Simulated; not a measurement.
SrTe, CsCl type (r2SCAN geometry), in the program:

```xyz
2
Lattice="4.0790 0.0000 0.0000 0.0000 4.0790 0.0000 0.0000 0.0000 4.0790" Properties=species:S:1:pos:R:3 pbc="T T T"
Sr    0.0000    0.0000    0.0000
Te    2.0395    2.0395    2.0395
```

G0W0@PBE with 255 empty bands, a screening cutoff of 140 eV and a 4×4×4 mesh (PAW, contour deformation) gives 1.289 eV over the mesh points, from a PBE gap of 0.451 eV; it sums over 268 bands with 251 plane waves in the screening and a wave cutoff of 420 eV. No extrapolation in bands, cutoff or mesh was made for G0W0. (Calculated; spin-unpolarised; the phase may be known or hypothetical.)

(1) Estimate the gap with empty bands 110, screening cutoff 80 eV.

(2) Estimate the gap with mesh 6×6×6, empty bands 110, screening cutoff 80 eV.

(3) Estimate the gap with starting point r2SCAN.

## Answers

(1) 1.139 eV (-0.150 eV), from a Kohn-Sham gap of 0.451 eV.

(2) 1.191 eV (-0.098 eV), from a Kohn-Sham gap of 0.472 eV.

(3) 1.505 eV (+0.216 eV), from a Kohn-Sham gap of 0.888 eV.

Spin-orbit coupling is left out, which matters wherever the heavy atoms make up the band edges.

Cost: 4 timed runs behind this (inputs of 2 atoms) took 9 to 41 s of wall time each, on 2 threads of Arm Neoverse V2. Launch command: `dft run input.yaml --threads 2 --pin off --max-ram 3686MiB --backend cpu --events-out ev --progress --plain --runs-dir out`. The hosts were shared with other jobs. The program was a development build.
